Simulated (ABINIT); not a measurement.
Input of an ABINIT 10.8.3 (patched build) run:

File run.abi:

```
# Datasets
ndtset 3

# Pseudopotentials
pp_dirpath "./"
pseudos "Cu.upf, F.upf"

# Structure
acell 3*1.0
rprim
     4.9018472197    -3.0049298557     0.0000000000
     4.9018472197     3.0049298557     0.0000000000
    -0.0048259259     0.0000000000     6.9126324880
ntypat 2
znucl 29 9
natom 3
typat 1 2 2
chkprim 0
chksymtnons 0
tolsym 1.0e-6
xred
            0.0            0.0            0.0
   0.6879000000   0.6879000000   0.2889000000
   0.3121000000   0.3121000000   0.7111000000

# Plane-wave basis
ecut 46.0

# k points
ngkpt 12 12 8
nshiftk 1
shiftk 0.0 0.0 0.0
istwfk *1

# Exchange and correlation
ixc 7

# Bands and occupations
occopt 3
tsmear 0.00183747

# SCF cycle
nstep 80

# Output
iomode 3
prteig 0
prtebands 0

# Dataset 1: ground state
nband1 21
tolvrs1 1.0e-12
prtden1 1
prtwf1 0
kptopt1 1

# Dataset 2: empty bands at fixed density
iscf2 -3
getden2 1
nband2 32
nbdbuf2 4
tolwfr2 1.0e-12
nstep2 120
prtden2 0
kptopt2 1

# Dataset 3: wave functions and velocity matrix elements in the full zone
optdriver3 8
wfk_task3 "wfk_optics_fullbz"
getwfk3 2
nband3 28
kptopt3 1
prtevk3 1
inclvkb3 2
```

optic.abi

```
&FILES
 ddkfile_1 = 'runo_DS3_1_EVK.nc',
 ddkfile_2 = 'runo_DS3_2_EVK.nc',
 ddkfile_3 = 'runo_DS3_3_EVK.nc',
 wfkfile = 'runo_DS3_WFK.nc'
/
&PARAMETERS
 broadening = 0.001837,
 domega = 0.002,
 maxomega = 0.8,
 scissor = 0.000000,
 tolerance = 0.002
/
&COMPUTATIONS
 num_lin_comp = 3,
 lin_comp = 11,22,33,
 num_nonlin_comp = 0
/
```

Potentials or basis: PseudoDojo NC SR LDA v0.4.1 standard.

Run with:

```bash
$ mpirun --bind-to none -np 4 abinit run.abi > log 2>&1
$ optic optic.abi > optic.log 2>&1
```

**Question.** Estimate the band gap on the k mesh.

**Answer.** None (metal or under the smearing width).

**Question.** Predict the pressure.

**Answer.** -4.6 GPa.

**Question.** Estimate the largest force.

**Answer.** 1.779 eV/Å.

Forces on the atoms (eV/Å):
```
Cu   0.000  0.000  0.000
F   -0.204  0.000 -1.767
F    0.204  0.000  1.767
```

Caveat: an odd number of electrons without spin polarisation forces a metal; a magnetic or distorted state may lie lower; the run has no spin polarisation; semilocal functionals often make such compounds metallic where correlation or magnetic order opens a gap, which also shifts bond lengths. With open d or f shells a metallic result of LDA can be an artefact of self-interaction; +U or a hybrid may open a gap.

The ABINIT run behind this (3 atoms in its input) needed 15 min of wall time on 4 MPI ranks of Intel Xeon at 2.5 GHz (Skylake/Cascade Lake). The host was shared with other jobs, which can slow a run.
